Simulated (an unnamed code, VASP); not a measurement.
Si: VASP beside the unnamed code

The input INCAR:

```
  ALGO = Normal
  EDIFF = 1E-7
  EDIFFG = -0.04
  ENCUT = 600
  GGA = PE
  IBRION = 2
  ISIF = 3
  ISMEAR = 0
  LASPH = True
  LCHARG = False
  LREAL = False
  LWAVE = False
  NELM = 60
  NSW = 90
  PREC = Accurate
  SIGMA = 0.1
```

The input KPOINTS:

```
k-points
0
Gamma
  6 6 6
```

File POSCAR:

```
Si
1.0
    0.0000000000      2.1966428308      2.1966428308
    2.1966428308      0.0000000000      2.1966428308
    2.1966428308      2.1966428308      0.0000000000
Si
1
Direct
    0.0000000000      0.0000000000      0.0000000000
```

Input for the unnamed code:

```yaml
crystal:
  lattice:
    - [0.0, 2.1966428308, 2.1966428308]
    - [2.1966428308, 0.0, 2.1966428308]
    - [2.1966428308, 2.1966428308, 0.0]
  atoms:
    - { symbol: Si, position: [0.0, 0.0, 0.0] }
basis:
  ecutwfc: 420
kpoints:
  mp_grid: { grid: [6, 6, 6] }
hamiltonian:
  xc: pbe
scf:
  occupations: { method: gaussian, width: 0.1 }
  lower_state_search: "off"
output:
  forces: true
  stress: true
  eigenvalues: true
relax:
  adjacent_minimum: "off"
  f_tol: 0.04
  max_steps: 70
  cell: { stress_tol: 0.4 }
```

Alike in both runs: task relaxation of cell and atoms; functional PBE; k mesh 6 × 6 × 6; occupations gaussian, width 0.1 eV; no spin polarisation.

|  | VASP | unnamed code |
| --- | --- | --- |
| version | VASP 6.6.1 | unnamed code |
| potentials or method | VASP PAW PBE potentials, release 64 (Si) | scalar-relativistic, plane waves, PAW |
| plane-wave cutoff (eV) | 600 | 420 |
| valence electrons in the cell | 4 | 4 |

```tsv
	VASP	unnamed code	unnamed code less VASP
gap on the k mesh at the Fermi level, each at its own relaxed structure (eV)	none	none	-
relaxed volume (Å³/atom)	13.87	13.85	-0.025
relaxed cell length with the largest relative difference (Å)	2.697	2.695	-0.0016
energy change over the relaxation (meV/atom)	-490	-491	-0.5
```

A gap of «none» marks a metal or a gap that the smearing closes.

Caveats: the k mesh is coarse (spacing up to 0.41 Å⁻¹), so the values aren't converged; the volume moved by over 15 % (VASP).
